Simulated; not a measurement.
This Cd₂HgSe₃ structure is the end of a relaxation. The cell was found from a structure generator's guess, not taken from experiment.

All numbers below come from DFT PBE, scalar-relativistic, plane waves, PAW. Cutoff 420 eV, Γ-centred mesh, Gaussian smearing, no spin polarisation.

```xyz
12
Lattice="4.3988 0.0000 0.0000 -2.1994 3.8095 0.0000 0.0000 0.0000 21.5388" Properties=species:S:1:pos:R:3 pbc="T T T"
Cd    2.1994    1.2698   10.7525
Cd    2.1994    1.2698   17.9548
Cd    0.0000    2.5396    7.1854
Cd    0.0000    2.5396   21.5220
Hg    2.1994    1.2698    3.5983
Hg    0.0000    2.5396   14.3677
Se    2.1994    1.2698    6.3113
Se    2.1994    1.2698   13.4475
Se    2.1994    1.2698   20.6475
Se    0.0000    2.5396    2.6781
Se    0.0000    2.5396    9.8781
Se    0.0000    2.5396   17.0807
```

Energies over the elements count from the elements' standard structures at the same level, with no fitted energy shifts. The references include crystalline Hg.

**Question.** Find its symmetry and describe it.

**Answer.** P6_3mc (No. 186), with Cd and Hg ordered on wurtzite sites. Conventional cell: a = 4.399 Å, c = 21.539 Å. Cd on its first site is surrounded by 4 Se at 2.69 Å; Cd on its second site has 4 Se at 2.69 Å; Hg is surrounded by 4 Se at 2.70–2.71 Å; around Se on its first site lie 3 Cd at 2.69 Å and 1 Hg at 2.71 Å; 2 more sites not described.

**Question.** How far does it lie from the elements in energy?

**Answer.** −0.49 eV/atom. Whether it is stable depends on the other phases of the system, which aren't compared here.

**Question.** Is it a metal?

**Answer.** There is no gap on the 12×12×2 mesh, but valence and conduction bands meet within 0.015 eV, so at this level it has a zero gap rather than a metal's Fermi surface.

The last run used a 12×12×2 mesh (in the run's order of axes) for its 12-atom cell and Gaussian smearing of 0.10 eV. Spin–orbit coupling, which can matter for Hg, is left out. The reference form of Se is held partly by dispersion forces, which this level lacks. A structure relaxed within its symmetry needn't be a true minimum.

Wall time of the runs with 12 atoms in the input, where recorded: PBE single point, 21 s; PBE cell relaxation (2 runs), 2.2 to 12 min each. They ran on one thread of Intel Xeon at 2.7 GHz. Launch command: `dft run input.yaml --threads 1 --pin off --max-ram 2560MiB --backend cpu --events-out ev --progress --plain --runs-dir out`. This isn't a like-for-like benchmark. The hosts were shared with other jobs. The program was a development build.
